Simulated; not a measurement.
Free-standing sheets of the 1T type (trial structures, which may not exist), each relaxed and isolated along c. One member:

```
CELL_PARAMETERS angstrom
3.99079 0.00000 0.00000
-1.99540 3.45613 0.00000
0.00000 0.00000 32.00000
ATOMIC_POSITIONS crystal
La 0.00000 0.00000 0.50208
Cl 0.33333 0.66667 0.55697
Br 0.66667 0.33333 0.44095
```

All numbers below come from an electronic-structure code, DFT PBE+D3(BJ), scalar-relativistic, plane waves, PAW. Cutoff 420 eV, Γ-centred meshes, Gaussian smearing of 0.02 to 0.10 eV, no spin polarisation.

| sheet | atoms | top / bottom atoms | a (Å) | b (Å) | thickness (Å) |
| --- | --- | --- | --- | --- | --- |
| LaBrCl | 3 | Cl / Br | 3.991 | 3.991 | 3.71 |
| LaTeBr | 3 | Te / Br | 4.543 | 4.543 | 3.38 |
| LaTeI | 3 | Te / I | 4.620 | 4.620 | 3.60 |
| LuClF | 3 | F / Cl | 3.407 | 3.407 | 3.06 |
| LuSI | 3 | S / I | 4.026 | 4.026 | 3.20 |

Task: What gaps do they have, and where do the levels lie against the vacuum (top / bottom face where they differ)?

Result: 
```json
{"sheet": "LaBrCl", "gap": "none (metal or semimetal)", "gap with spin-orbit coupling": "none (metal or semimetal)", "valence top under vacuum (eV)": "", "conduction bottom under vacuum (eV)": "", "work function (eV)": "4.04 / 3.99"}
{"sheet": "LaTeBr", "gap": "2.42 eV", "gap with spin-orbit coupling": "2.22 eV", "valence top under vacuum (eV)": "6.53 / 5.53", "conduction bottom under vacuum (eV)": "4.11 / 3.11", "work function (eV)": ""}
{"sheet": "LaTeI", "gap": "2.44 eV", "gap with spin-orbit coupling": "2.20 eV", "valence top under vacuum (eV)": "6.55 / 5.76", "conduction bottom under vacuum (eV)": "4.11 / 3.32", "work function (eV)": ""}
{"sheet": "LuClF", "gap": "none (metal or semimetal)", "gap with spin-orbit coupling": "none (metal or semimetal)", "valence top under vacuum (eV)": "", "conduction bottom under vacuum (eV)": "", "work function (eV)": "3.32 / 3.77"}
{"sheet": "LuSI", "gap": "3.11 eV", "gap with spin-orbit coupling": "2.77 eV", "valence top under vacuum (eV)": "6.79 / 5.89", "conduction bottom under vacuum (eV)": "3.68 / 2.78", "work function (eV)": ""}
```

Sheets with gaps under 0.05 eV or doubtful band edges, and those with a partly filled f shell but no U, are left out.

Levels against the vacuum are without spin-orbit coupling. Spin polarisation was left out for LaBrCl, LuClF, where a magnetic state may lie lower. In sheets with La, Th or Ac empty f levels come out too low without a Hubbard U and can form the conduction band's edge or flat bands above it.

The faces of LaTeBr, LaTeI, LuClF, LuSI differ in their atoms, so a dipole across the sheet shifts one vacuum level against the other. Spin-orbit coupling narrows the gap most in LuSI, by 0.34 eV.

Wall-clock times with 3 atoms in the input: PBE+D3(BJ) single point (5 runs), 18 to 70 s each; PBE+D3(BJ) single point with spin-orbit coupling (5 runs), 38 s to 3.9 min each. They ran on 2 to 4 threads of various Arm Neoverse and Intel Xeon processors. Launch command of the longest: `dft run input.yaml --threads 2 --pin off --max-ram 5632MiB --backend cpu --events-out ev --progress --plain --runs-dir out`. Each time covers all that its run computed. The hosts were shared with other jobs. The program was a development build.
